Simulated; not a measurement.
Level of theory: DFT PBE, scalar-relativistic, plane waves, PAW. Settings: cutoff 420 eV, Γ-centred meshes spaced at most about 0.3 Å⁻¹, and about 0.25 Å⁻¹ or finer for metals (2π included), Gaussian smearing. No spin polarisation.

Temperature and zero-point effects are left out.

Two forms of HfTi2S5 were relaxed alike.

A.

```
CELL_PARAMETERS angstrom
3.55168 0.00000 0.00000
-1.77584 3.07585 0.00000
0.00000 0.00000 16.24823
ATOMIC_POSITIONS crystal
Hf 0.00000 0.00000 0.50000
Ti 0.33333 0.66667 0.08854
Ti 0.66667 0.33333 0.91146
S 0.33333 0.66667 0.40823
S 0.66667 0.33333 0.59177
S 0.66667 0.33333 0.17016
S 0.33333 0.66667 0.82985
S 0.00000 0.00000 0.00000
```

B.

```
CELL_PARAMETERS angstrom
3.52499 0.00000 0.00000
-1.76250 3.05274 0.00000
0.00000 0.00000 16.02120
ATOMIC_POSITIONS crystal
Hf 0.00000 0.00000 0.90867
Ti 0.33333 0.66667 0.49802
Ti 0.66667 0.33333 0.09541
S 0.66667 0.33333 0.41241
S 0.00000 0.00000 0.58403
S 0.00000 0.00000 0.17888
S 0.66667 0.33333 0.81611
S 0.33333 0.66667 0.00646
```

Problem. Which placement of the atoms is lower in energy, and by how much?

Solution. A is lower, by 64 meV/atom. The two share one framework of sites and differ in which element sits where. A has space group P-3m1 (No. 164), 22.2 Å³/atom and no gap on its mesh; B has space group P3m1 (No. 156), 21.6 Å³/atom and no gap. Counting S atoms around Hf and Ti (those within 1.25 times the shortest such distance or 1.15 times the sum of covalent radii), A and B both have Hf 6, Ti 6. In A, Hf has 6 S at 2.54 Å; around Ti lie 6 S at 2.44–2.50 Å; S on a site of symmetry 3m has 3 Hf at 2.54 Å; 2 more sites not described. In B, around Hf lie 6 S at 2.52–2.57 Å, 6 Hf at 3.52 Å and 3 Ti at 3.62 Å; around Ti on its first site lie 6 S at 2.45–2.46 Å; S on its first site has 3 Ti at 2.45 Å; 5 more sites not described. Both come from invented guesses.

No dispersion correction is applied, so the spacing and binding between layers, chains or molecules are poorly described (P-3m1, P3m1), and this can change margins and order among such cells. Spin–orbit coupling, which can matter for Hf, is left out. Cells relaxed within their symmetry can be saddle points.
